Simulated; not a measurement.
Computed with DFT PBE, scalar-relativistic, plane waves, PAW. Settings: cutoff 420 eV, Γ-centred meshes spaced at most about 0.3 Å⁻¹, and about 0.25 Å⁻¹ or finer for metals (2π included), Gaussian smearing. No spin polarisation.

Each guess is relaxed in cell and atoms at zero pressure, on a coarse mesh first where it starts far from rest and then on a converged one. The steps can't lower the symmetry of the start, but it can rise. Energies are static (0 K, no zero-point motion).

Two unrelaxed guesses for ZnCd₅O₆:

A.

```yaml
crystal:
  lattice:
    - [3.54513, 0.00000, 0.00000]
    - [0.00000, 3.54513, 0.00000]
    - [0.00000, 0.00000, 15.04070]
  atoms:
    - { symbol: Zn, position: [0.50000, 0.50000, 0.50000] }
    - { symbol: Cd, position: [0.00000, 0.00000, 0.00000] }
    - { symbol: Cd, position: [0.50000, 0.50000, 0.16667] }
    - { symbol: Cd, position: [0.00000, 0.00000, 0.33333] }
    - { symbol: Cd, position: [0.00000, 0.00000, 0.66667] }
    - { symbol: Cd, position: [0.50000, 0.50000, 0.83333] }
    - { symbol: O, position: [0.00000, 0.00000, 0.16667] }
    - { symbol: O, position: [0.50000, 0.50000, 0.33333] }
    - { symbol: O, position: [0.00000, 0.00000, 0.50000] }
    - { symbol: O, position: [0.50000, 0.50000, 0.66667] }
    - { symbol: O, position: [0.00000, 0.00000, 0.83333] }
    - { symbol: O, position: [0.50000, 0.50000, 0.00000] }
```

B.

```yaml
crystal:
  lattice:
    - [3.54513, 0.00000, 0.00000]
    - [0.00000, 3.54513, 0.00000]
    - [0.00000, 0.00000, 15.04070]
  atoms:
    - { symbol: Zn, position: [0.50000, 0.50000, 0.00000] }
    - { symbol: Cd, position: [0.00000, 0.00000, 0.83333] }
    - { symbol: Cd, position: [0.00000, 0.00000, 0.16667] }
    - { symbol: Cd, position: [0.50000, 0.50000, 0.33333] }
    - { symbol: Cd, position: [0.00000, 0.00000, 0.50000] }
    - { symbol: Cd, position: [0.50000, 0.50000, 0.66667] }
    - { symbol: O, position: [0.50000, 0.00000, 0.08333] }
    - { symbol: O, position: [0.00000, 0.50000, 0.25000] }
    - { symbol: O, position: [0.50000, 0.00000, 0.41667] }
    - { symbol: O, position: [0.00000, 0.50000, 0.58333] }
    - { symbol: O, position: [0.50000, 0.00000, 0.75000] }
    - { symbol: O, position: [0.00000, 0.50000, 0.91667] }
```

Question: Do they relax into the same structure? If not, which is lower?

Answer: No. B ends lower, by 31 meV/atom. A: P4/mmm at 15.8 Å³/atom → P4/mmm at 13.1 Å³/atom; B: P-4m2 at 15.8 Å³/atom → P-4m2 at 16.0 Å³/atom. Counting O atoms around Cd and Zn (those within 1.25 times the shortest such distance or 1.15 times the sum of covalent radii, 1.27 where that leaves under three; a plus sign parts nearer from farther groups), the end of A has Zn 2+4, Cd 6 and the end of B has Zn 4, Cd 4. End of A. Conventional cell: a = 3.343 Å, c = 14.024 Å. Zn has 2 O at 2.13 Å and 4 O at 2.36 Å; around Cd on a site of symmetry 4/mmm lie 6 O at 2.36–2.40 Å; O on a site of symmetry 4mm has 6 Cd at 2.36–2.40 Å; 5 more sites not described. End of B. Conventional cell: a = 3.552 Å, c = 15.254 Å. Zn is surrounded by 4 O at 2.03 Å; Cd on a site of symmetry 2mm has 4 O at 2.22 Å; O on its first site is surrounded by 2 Zn at 2.03 Å and 2 Cd at 2.22 Å; 4 more sites not described.

Ends held by symmetry can be saddle points.
